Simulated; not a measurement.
Runs of the program on MgSe. It takes space group P-6m2 (No. 187, hexagonal). The conventional cell has a = 4.490 Å, b = 4.490 Å, c = 2.759 Å, α = 90.00°, β = 90.00°, γ = 120.00°. Mg (site symmetry -6m2) is surrounded by 2 Mg at 2.76 Å and 6 Se at 2.94 Å. Se (site symmetry -6m2) has 2 Se at 2.76 Å and 6 Mg at 2.94 Å as nearest neighbours. The cell was built by a generator and needn't be a form met in nature.

```csv
task,spin,cell,k mesh,smearing,points for each segment of the path,gap on the mesh (eV),pressure (GPa)
relaxation of cell and atoms,off,relaxed,7 × 7 × 10,fermi-dirac 0.05 eV,-,0.70,0.0
band structure,"SOC, no magnetisation",as given,5 × 5 × 7,fermi-dirac 0.05 eV,14,none,3.9
single point,off,as given,7 × 7 × 10,gaussian 0.026 eV,-,none,2.7
band structure,off,as given,7 × 7 × 10,fermi-dirac 0.05 eV,14,none,(a)
single point,off,as given,7 × 7 × 10,gaussian 0.028 eV,-,none,2.7
```

Alike in all rows: level PBE; potentials or basis built-in PAW; cutoff (eV) 420.

**Question.** Fill in the values left out.

**Answer.** (a) 2.8.

Caveats: odd divisions of the mesh miss points on the zone boundary, where band edges often lie, so the gap on the mesh can be too wide (some runs); the plane-wave basis is chosen anew once the cell has moved, so the energies of steps on either side of that aren't comparable (some runs).

A k mesh can miss the band edges, and rows without SOC leave out spin-orbit coupling on Se.

A gap of «none» marks a metal or a gap under the smearing width.

Wall-clock times with 2 atoms in the input: PBE single point (2 runs), 1.6 s each; PBE band structure, 5.4 s; PBE band structure with spin-orbit coupling, 16 s; PBE cell relaxation, 33 s. They ran on 2 threads of Arm Neoverse V1 or Arm Neoverse V2. Launch command: `dft run input.yaml --threads 2 --pin off --max-ram 5632MiB --backend cpu --events-out ev --progress --plain --runs-dir out`. This isn't a like-for-like benchmark. The hosts were shared, and the program was a development build.
